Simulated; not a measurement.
Level of theory: DFT PBE, scalar-relativistic, plane waves, PAW. Settings: cutoff 420 eV, Γ-centred meshes spaced at most about 0.3 Å⁻¹, and about 0.25 Å⁻¹ or finer for metals (2π included), Gaussian smearing. Collinear spin in cells that started with moments and kept them past the coarse steps, no spin elsewhere.

All energies are static (0 K, no zero-point motion). All come from trial cells, and lower structures may exist.

Question: These unrelaxed guesses for Cd3NiO are each relaxed within their symmetry. Order them by the energy at which they end, lowest first.
A.

```xyz
5
Lattice="4.4796 0.0000 0.0000 0.0000 4.4796 0.0000 0.0000 0.0000 4.4796" Properties=species:S:1:pos:R:3 pbc="T T T"
Cd    0.0000    2.2398    2.2398
Cd    2.2398    2.2398    0.0000
Cd    2.2398    0.0000    2.2398
Ni    2.2398    2.2398    2.2398
O     0.0000    0.0000    0.0000
```

B.

```xyz
5
Lattice="4.3062 0.0000 0.0000 0.0000 4.3062 0.0000 0.0000 0.0000 4.3062" Properties=species:S:1:pos:R:3 pbc="T T T"
Cd    0.0000    2.1531    2.1531
Cd    2.1531    0.0000    2.1531
Cd    2.1531    2.1531    0.0000
Ni    0.0000    0.0000    0.0000
O     2.1531    2.1531    2.1531
```

C.

```xyz
5
Lattice="4.4581 0.0000 0.0000 -2.2290 3.8608 0.0000 0.0000 0.0000 6.3869" Properties=species:S:1:pos:R:3 pbc="T T T"
Cd    2.2290    0.0000    3.1934
Cd   -1.1145    1.9304    3.1934
Cd    1.1145    1.9304    3.1934
Ni    0.0000    0.0000    3.1934
O     0.0000    0.0000    0.0000
```

Answer: C (ends in P6/mmm, 0 meV/atom), B (ends in Pm-3m, antiperovskite type, 273 meV/atom), A (ends in Pm-3m, antiperovskite type, 0.72 eV/atom).

No Hubbard U is applied to the 3d shell of Ni. The magnetic state reached may not be the lowest. Trial moments died out on the coarse mesh in Pm-3m; another magnetic start might hold. Cells relaxed within their symmetry can be saddle points. Some candidate types were left out of the draw beforehand, so a known form may be missing.

Wall time of the runs with 5 atoms in the input, where recorded: PBE single point (2 runs), 5.6 to 6.5 s each; PBE cell relaxation (3 runs), 12 s to 2 min each. They ran on one thread of Intel Xeon Platinum 8488C (Sapphire Rapids). Launch command: `dft run input.yaml --threads 1 --pin off --max-ram 2560MiB --backend cpu --events-out ev --progress --plain --runs-dir out`. Each time covers all that its run computed. The hosts were shared, so the times are rough. The program was a development build.
